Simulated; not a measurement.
An input:

```yaml
crystal:
  lattice:
    - [0.0, 2.8836197865, 2.8836197865]
    - [2.8836197865, 0.0, 2.8836197865]
    - [2.8836197865, 2.8836197865, 0.0]
  atoms:
    - { symbol: Pd, position: [0.125, 0.125, 0.125], spin: 0.423 }
    - { symbol: Pd, position: [0.875, 0.875, 0.875], spin: 0.423 }
hamiltonian:
  xc: blyp
  pseudopotentials:
    kind: paw
    paw:
      Pd: "pseudopotentials/Pd.paw"
basis:
  ecutwfc: 420
  fft_grid_basis: typed
kpoints:
  mp_grid: { grid: [10, 10, 10], shift: [0, 0, 0] }
magnetization:
  spin_polarized: true
scf:
  occupations: { method: fermi_dirac, width: 0.05 }
  lower_state_search: "off"
output:
  stress: true
```

Terminal output

```
Engine: dft, aarch64-unknown-linux-gnu
Pseudopotentials: kind: paw
Pseudopotential: Pd, paw, valence charge 18, recommended cutoff 420 eV (normal) 
Functional definition: BLYP
  parameter beta = 0.0042
  parameter a = 0.04918
  parameter b = 0.132
  parameter c = 0.2533
  parameter d = 0.349
  exchange = b88_x(beta = beta)
  correlation = lyp_c(a = a, b = b, c = c, d = d)
Crystal: 2 atoms, lattice volume = 47.956 Å³
Basis set: ecut = 420 eV, 941 PW (Γ), exchange–correlation on 60×60×60 points (8 copies of the dense FFT grid, shifted against one another)
Bands: 23, of which v1, the nominal top of the filled ones, is band 18 counted from 1 (17 counted from 0)
Symmetry: 48 space group operations
Space group: Fd-3m (ITA 227), of the structure as read, at distance tolerance 3.6e-5 Å
Magnetic group: BNS 227.128 (UNI 1630), of the structure as read, at distance tolerance 3.6e-5 Å
k-points: 47 of 1000
Non-local potential: Pd, projectors of the file, l = 0: 2, l = 1: 2, l = 2: 2, l = 3: 1
PAW form: soft (Blöchl's): semilocal exchange-correlation on the pseudo side does not see the compensation charge
PAW frozen core: Pd, regenerated for the run's functional, and the local potential with it (the file was generated under x = pbe(κ = 0.804, μ = 0.2195149727645171), c = pbe(β = 0.06672455060314922))
PAW one-centre angular grid: Pd, 590 points (default); XC on 64 Gauss nodes
Initial density: superposition of atomic densities (chi_scale 0.1, normalization cell)
Starting moments: Σ|m| = 0.846 μB on 2 of 2 sites
Initial wavefunctions: pseudopotential atomic-orbital guess
Functional: x = b88, c = lyp
SCF iter   1: F=—  HF=-13975.698232 eV  |F-HF|=—  |Δ(HF+E_count)|=         —  Δρ=6.48e-2 (↑6.48e-2 ↓6.39e-2)  dr2=9.58e0  dr2_m=4.66e-3  M=0.815 μB ∫|m|=0.827 μB  β_m=1.00  ethr=3.10e-3  ⟨swp⟩=5.8  Hψ=9078  notcnv=0
SCF iter   2: F=—  HF=-13974.070225 eV  |F-HF|=—  |Δ(HF+E_count)|=    1.63e0  Δρ=3.34e-2 (↑2.68e-2 ↓3.34e-2)  dr2=2.19e0  dr2_m=7.05e-3  M=0.949 μB ∫|m|=0.964 μB  β_m=1.00  ethr=3.10e-3  ⟨swp⟩=2.2  Hψ=4310  notcnv=0
SCF iter   3: F=—  HF=-13973.598324 eV  |F-HF|=—  |Δ(HF+E_count)|=   4.72e-1  Δρ=1.05e-2 (↑1.04e-2 ↓1.05e-2)  dr2=1.01e-1  dr2_m=2.87e-4  M=0.907 μB ∫|m|=0.935 μB  β_m=0.30  ethr=3.10e-3  ⟨swp⟩=2.3  Hψ=3778  notcnv=0
SCF iter   4: F=—  HF=-13973.580733 eV  |F-HF|=—  |Δ(HF+E_count)|=   1.76e-2  Δρ=1.98e-3 (↑1.98e-3 ↓1.47e-3)  dr2=2.29e-3  dr2_m=3.30e-4  M=0.890 μB ∫|m|=0.922 μB  β_m=0.30  ethr=2.81e-4  ⟨swp⟩=2.0  Hψ=4698  notcnv=0  defer=6
SCF iter   5: F=—  HF=-13973.580474 eV  |F-HF|=—  |Δ(HF+E_count)|=   2.59e-4  Δρ=1.09e-3 (↑8.21e-4 ↓1.09e-3)  dr2=4.04e-4  dr2_m=2.00e-4  M=0.886 μB ∫|m|=0.920 μB  β_m=0.30  ethr=6.35e-6  ⟨swp⟩=2.9  Hψ=3982  notcnv=0  defer=6
SCF iter   6: F=—  HF=-13973.581554 eV  |F-HF|=—  |Δ(HF+E_count)|=   1.08e-3  Δρ=5.27e-4 (↑4.52e-4 ↓5.27e-4)  dr2=8.90e-6  dr2_m=1.03e-4  M=0.885 μB ∫|m|=0.920 μB  β_m=0.30  ethr=1.12e-6  ⟨swp⟩=2.1  Hψ=3607  notcnv=0  defer=6
SCF iter   7: F=—  HF=-13973.581672 eV  |F-HF|=—  |Δ(HF+E_count)|=   1.18e-4  Δρ=3.60e-4 (↑3.43e-4 ↓3.60e-4)  dr2=5.34e-7  dr2_m=5.39e-5  M=0.885 μB ∫|m|=0.920 μB  β_m=0.30  ethr=2.47e-8  ⟨swp⟩=2.2  Hψ=3392  notcnv=0  defer=6
SCF iter   8: F=—  HF=-13973.581732 eV  |F-HF|=—  |Δ(HF+E_count)|=   6.06e-5  Δρ=2.56e-4 (↑2.56e-4 ↓2.54e-4)  dr2=1.49e-7  dr2_m=2.86e-5  M=0.885 μB ∫|m|=0.920 μB  β_m=0.30  ethr=1.48e-9  ⟨swp⟩=2.0  Hψ=3890  notcnv=0  defer=6
Mixer restart at iter 8: flushing history
spin-set hold released at iteration 8 (site moments contracting): the magnetisation degrees of freedom join the quasi-Newton model from the next iteration; the mixer history was flushed
SCF iter   9: F=—  HF=-13973.581864 eV  |F-HF|=—  |Δ(HF+E_count)|=   1.31e-4  Δρ=1.94e-4 (↑1.82e-4 ↓1.94e-4)  dr2=3.11e-8  dr2_m=1.55e-5  M=0.884 μB ∫|m|=0.920 μB  β_m=0.65  ethr=4.14e-10  ⟨swp⟩=2.0  Hψ=3893  notcnv=0  defer=6
SCF iter  10: F=—  HF=-13973.581896 eV  |F-HF|=—  |Δ(HF+E_count)|=   3.24e-5  Δρ=3.50e-5 (↑2.00e-5 ↓3.50e-5)  dr2=9.60e-7  dr2_m=1.38e-7  M=0.884 μB ∫|m|=0.920 μB  β_m=0.59  ethr=8.64e-11  ⟨swp⟩=3.0  Hψ=5447  notcnv=0  defer=6
SCF iter  11: F=—  HF=-13973.581896 eV  |F-HF|=—  |Δ(HF+E_count)|=   1.18e-7  Δρ=1.91e-5 (↑1.43e-5 ↓1.91e-5)  dr2=2.08e-7  dr2_m=7.16e-8  M=0.884 μB ∫|m|=0.919 μB  β_m=0.61  ethr=8.64e-11  ⟨swp⟩=3.1  Hψ=4724  notcnv=0  defer=6
iter 12 did not close the SCF: its close was put off for a magnetic moment that had not settled (scf_convergence_deferred on its scf_iter line)
SCF iter  12: F=-13973.581896 eV  HF=-13973.581896 eV  |F-HF|=2.98e-10  |Δ(HF+E_count)|=   7.65e-9  Δρ=8.09e-6 (↑4.96e-6 ↓8.09e-6)  dr2=1.41e-8  dr2_m=1.48e-8  M=0.884 μB ∫|m|=0.919 μB  β_m=0.81  ethr=8.64e-11  ⟨swp⟩=3.7  Hψ=6229  notcnv=0
iter 13 did not close the SCF: its close was put off for a magnetic moment that had not settled (scf_convergence_deferred on its scf_iter line)
SCF iter  13: F=-13973.581896 eV  HF=-13973.581896 eV  |F-HF|=3.13e-10  |Δ(HF+E_count)|=   9.68e-9  Δρ=1.82e-6 (↑1.28e-6 ↓1.82e-6)  dr2=3.56e-10  dr2_m=8.71e-10  M=0.884 μB ∫|m|=0.919 μB  β_m=0.90  ethr=3.91e-11  ⟨swp⟩=1.5  Hψ=6600  notcnv=0
SCF iter  14: F=-13973.581896 eV  HF=-13973.581896 eV  |F-HF|=1.46e-11  |Δ(HF+E_count)|=  6.58e-10  Δρ=3.78e-7 (↑2.22e-7 ↓3.78e-7)  dr2=6.21e-12  dr2_m=3.75e-11  M=0.884 μB ∫|m|=0.920 μB  ethr=1.00e-12  ⟨swp⟩=1.0  Hψ=6322  notcnv=0
SCF 1 converged in 14 iterations: F = -13973.581896 eV  dr2 = 6.21e-12
SCF converged after 14 iterations
Magnetization: 0.8837 μB (18.4418 up, 17.5582 down)
Absolute magnetization: 0.9195 μB (∫|ρ↑−ρ↓|, with the PAW one-centre terms)
Spin contamination: 0.0041 ħ² per cell (⟨S²⟩ above its minimum at these occupations)
Per-site moments (μB) at R_I (Å): [(0.43086440332986004, 1.030131295860339), (0.4308644033298601, 1.030131295860339)]
Free energy (F): -13973.581896 eV
Harris-Foulkes:  -13973.581896 eV  (|F-HF|=1.46e-11)
Internal energy: -13973.545632 eV  (E = F + TS)
E sigma→0 (E₀):  -13973.563764 eV
Entropy (-TS):   -0.036265 eV (-18.132 meV/atom)
Fermi energy:    10.760802 eV
--- Per-component energies (eV) ---
  E_band       = -590.746638
  E_kinetic    = 1029.081282
  E_local      = -5438.028354  (includes V_loc(G=0)·N_el)
  E_nonlocal   = 432.848947
  E_hartree    = 2227.637664
  E_xc         = -330.213515
  E_vxc        = -413.033902  (∫ρ·V_xc dr)
  E_paw        = -7537.323774  (= ΣΔE_a)
  E_vpaw       = -656.890427  (= ΣTr[D̂ρ^β])
  E_aug_tail   = 0.000365  (compensation charges beyond the density's cutoff)
  E_ewald      = -4357.721902
  E_core_change = 0.173656  (= ΣΔE_core)
  E_smearing   = -0.036265  (= −TS)
  E_closure    = 0.000000  (closes the sum)
  Σ components = -13973.581896   (vs F -13973.581896, Δ=0.00e0)
--- Stress (GPa, compression-positive) ---
        5.896818       0.000000       0.000000
        0.000000       5.896818      -0.000000
        0.000000       0.000000       5.896818
  P = ⅓ Tr σ = 5.8968 GPa (58.968 kbar)
```

The BLYP equation of state behind this (2 atoms in its input) took 4.3 s of wall time on 2 threads (processor not recorded). The program was a development build.
